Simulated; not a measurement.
An input:

```yaml
crystal:
  lattice:
    - [-3.2675855308, 3.3369968439, 2.5320631944]
    - [3.3369968439, -3.2675855308, 2.5320631944]
    - [6.0300318764, 6.0300318764, -2.4049362472]
  atoms:
    - { symbol: Rb, position: [0.004884827, 0.995115173, 0.0] }
    - { symbol: Rb, position: [0.745115173, 0.254884827, 0.5] }
hamiltonian:
  xc: rpbe
  pseudopotentials:
    kind: paw
    paw:
      Rb: "pseudopotentials/Rb.paw"
basis:
  ecutwfc: 420
  fft_grid_basis: typed
kpoints:
  mp_grid: { grid: [12, 12, 6], shift: [0, 0, 0] }
magnetization:
  spin_polarized: false
scf:
  occupations: { method: fermi_dirac, width: 0.1 }
```

Terminal output

```
Engine: dft, aarch64-unknown-linux-gnu
Pseudopotentials: kind: paw
Pseudopotential: Rb, paw, valence charge 9, recommended cutoff 420 eV (normal) 
Functional definition: RPBE
  parameter kappa = 0.804
  parameter beta = 0.06672455060314922
  exchange = rpbe_x(kappa = kappa, mu = beta*pi^2/3)
  correlation = pbe_c(beta = beta)
Crystal: 2 atoms, lattice volume = 202.786 Å³
Basis set: ecut = 420 eV, 3961 PW (Γ)
Bands: 13, of which v1, the nominal top of the filled ones, is band 9 counted from 1 (8 counted from 0)
Symmetry: 4 space group operations
Space group: C2/c (ITA 15), of the structure as read, at distance tolerance 5.9e-5 Å
k-points: 242 of 864
Non-local potential: Rb, projectors of the file, l = 0: 3, l = 1: 2, l = 2: 2
PAW form: soft (Blöchl's): semilocal exchange-correlation on the pseudo side does not see the compensation charge
PAW frozen core: Rb, regenerated for the run's functional, and the local potential with it (the file was generated under x = pbe(κ = 0.804, μ = 0.2195149727645171), c = pbe(β = 0.06672455060314922))
PAW one-centre angular grid: Rb, 110 points (default); XC on 64 Gauss nodes
Initial density: superposition of atomic densities (neutral atoms: chi_scale 0, normalization atom), corrected by the library's trained network
Initial wavefunctions: pseudopotential atomic-orbital guess
Functional: x = rpbe, c = pbe(β = 0.06672455060314922)
SCF iter   1: F=—  HF=-6548.275794 eV  |F-HF|=—  |Δ(HF+E_count)|=         —  Δρ=9.71e-4  dr2=1.32e-3  ethr=1.77e-3  ⟨swp⟩=7.3  Hψ=20668  notcnv=0
SCF iter   2: F=—  HF=-6548.277706 eV  |F-HF|=—  |Δ(HF+E_count)|=   1.91e-3  Δρ=6.76e-4  dr2=6.40e-4  ethr=7.32e-6  ⟨swp⟩=2.4  Hψ=7086  notcnv=0
SCF iter   3: F=—  HF=-6548.278227 eV  |F-HF|=—  |Δ(HF+E_count)|=   5.21e-4  Δρ=2.29e-4  dr2=7.61e-5  ethr=3.56e-6  ⟨swp⟩=2.1  Hψ=3923  notcnv=0
SCF iter   4: F=—  HF=-6548.278237 eV  |F-HF|=—  |Δ(HF+E_count)|=   1.02e-5  Δρ=1.22e-4  dr2=4.11e-5  ethr=4.23e-7  ⟨swp⟩=1.0  Hψ=3146  notcnv=0
SCF iter   5: F=—  HF=-6548.278253 eV  |F-HF|=—  |Δ(HF+E_count)|=   1.61e-5  Δρ=2.64e-5  dr2=3.95e-6  ethr=2.28e-7  ⟨swp⟩=1.9  Hψ=3486  notcnv=0
SCF iter   6: F=—  HF=-6548.278254 eV  |F-HF|=—  |Δ(HF+E_count)|=   1.16e-6  Δρ=9.92e-6  dr2=2.06e-7  ethr=2.20e-8  ⟨swp⟩=2.9  Hψ=5585  notcnv=0
SCF iter   7: F=-6548.278254 eV  HF=-6548.278254 eV  |F-HF|=2.57e-8  |Δ(HF+E_count)|=   1.57e-7  Δρ=5.26e-6  dr2=3.60e-8  ethr=5.56e-10  ⟨swp⟩=2.7  Hψ=6535  notcnv=0
SCF 1 converged in 7 iterations: F = -6548.278254 eV  dr2 = 3.60e-8
SCF converged after 7 iterations
Free energy (F): -6548.278254 eV
Harris-Foulkes:  -6548.278254 eV  (|F-HF|=2.57e-8)
Internal energy: -6548.216173 eV  (E = F + TS)
E sigma→0 (E₀):  -6548.247214 eV
Entropy (-TS):   -0.062081 eV (-31.041 meV/atom)
Fermi energy:    1.642036 eV
--- Per-component energies (eV) ---
  E_band       = -245.251724
  E_kinetic    = 381.464506
  E_local      = -1461.204184  (includes V_loc(G=0)·N_el)
  E_nonlocal   = 344.707635
  E_hartree    = 416.347805
  E_xc         = -259.728231
  E_vxc        = -270.584739  (∫ρ·V_xc dr)
  E_paw        = -5248.017271  (= ΣΔE_a)
  E_vpaw       = -72.327472  (= ΣTr[D̂ρ^β])
  E_aug_tail   = -0.000001  (compensation charges beyond the density's cutoff)
  E_ewald      = -721.654243
  E_core_change = -0.132188  (= ΣΔE_core)
  E_smearing   = -0.062081  (= −TS)
  E_closure    = -0.000000  (closes the sum)
  Σ components = -6548.278254   (vs F -6548.278254, Δ=0.00e0)
```

Timing: the run behind this (2 atoms in its input) took 9.5 s of wall time on 2 threads (processor not recorded). The program was a development build.
